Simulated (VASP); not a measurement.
## VASP 6.6.1 run: AlGaN2

INCAR

```
SIGMA = 0.02
EDIFF = 1E-7
ISMEAR = -1
ENCUT = 520
NSW = 0
LWAVE = .FALSE.
PREC = Accurate
ISIF = 2
NELM = 60
NBANDS = 53
GGA = PE
IBRION = -1
LCHARG = .FALSE.
LASPH = .TRUE.
LREAL = .FALSE.
```

KPOINTS

```
KPOINTS created by Atomic Simulation Environment
0
Gamma
10 10 10
0 0 0
```

POSCAR

```
Al Ga N
 1.0000000000000000
     1.5242979416219806    0.8800538269039762    5.1771743941028330
    -1.5242979416219806    0.8800538269039762    5.1771743941028330
     0.0000000000000000   -1.7601076538579523    5.1771743940943331
 Al  Ga  N
   1   1   2
Cartesian
  1.5242979416219804  0.8800538269040047  5.1682808413119128
  0.0000000000000000 -0.0000000000249316  7.7444796057490608
 -0.0000000000000000 -0.0000000000186638  5.7975515012622925
 -0.0000000000000000 -0.0000000000439337 13.6470280148045671
```

The recommended PBE PAW datasets give the neutral cell 26 valence electrons.

Command

```
mpirun -np 1 vasp_std
```

**Question.** How does this run end, and what does it give?

**Answer.** It converged. Results: gap between bands v and c on the k mesh 2.85 eV; least direct gap on the k mesh 2.85 eV; pressure 15.4 GPa; largest force 0.12 eV/Å. Band v is the last that the valence electrons fill when counted band by band, and c is the next.

OSZICAR

```
N       E                     dE             d eps       ncg     rms          rms(c)
DAV:   1     0.199699737386E+03    0.19970E+03   -0.91522E+03 16962   0.722E+02
DAV:   2    -0.589553724068E+01   -0.20560E+03   -0.17447E+03 13364   0.256E+02
DAV:   3    -0.309368430336E+02   -0.25041E+02   -0.24573E+02 14618   0.594E+01
DAV:   4    -0.314509547392E+02   -0.51411E+00   -0.51353E+00 14680   0.831E+00
DAV:   5    -0.314554578723E+02   -0.45031E-02   -0.45018E-02 16395   0.754E-01    0.119E+01
DAV:   6    -0.267829789352E+02    0.46725E+01   -0.50388E+00 18997   0.204E+01    0.396E+00
DAV:   7    -0.268027886919E+02   -0.19810E-01   -0.71900E-01 14544   0.302E+00    0.277E+00
DAV:   8    -0.267894779776E+02    0.13311E-01   -0.49179E-02 14657   0.106E+00    0.810E-01
DAV:   9    -0.267839989589E+02    0.54790E-02   -0.77326E-03 15526   0.853E-01    0.208E-01
DAV:  10    -0.267844956968E+02   -0.49674E-03   -0.14996E-03 15281   0.148E-01    0.980E-02
DAV:  11    -0.267845346595E+02   -0.38963E-04   -0.11107E-04 15280   0.447E-02    0.206E-02
DAV:  12    -0.267845383971E+02   -0.37376E-05   -0.82108E-06 14809   0.119E-02    0.723E-03
DAV:  13    -0.267845395724E+02   -0.11754E-05   -0.13439E-06 14680   0.568E-03    0.297E-03
DAV:  14    -0.267845395720E+02    0.39290E-09   -0.13112E-07 15737   0.143E-03
   1 F= -.26784540E+02 E0= -.26784540E+02  d E =-.134170E-14
```

On sound settings PBE gives a gap of 2.85 eV on its mesh and a pressure of 15.4 GPa for the intended cell.

Run time: the VASP run behind this (4 atoms in its input) needed 12 min on one MPI rank of Intel Xeon Platinum 8488C. The host was shared with other jobs.
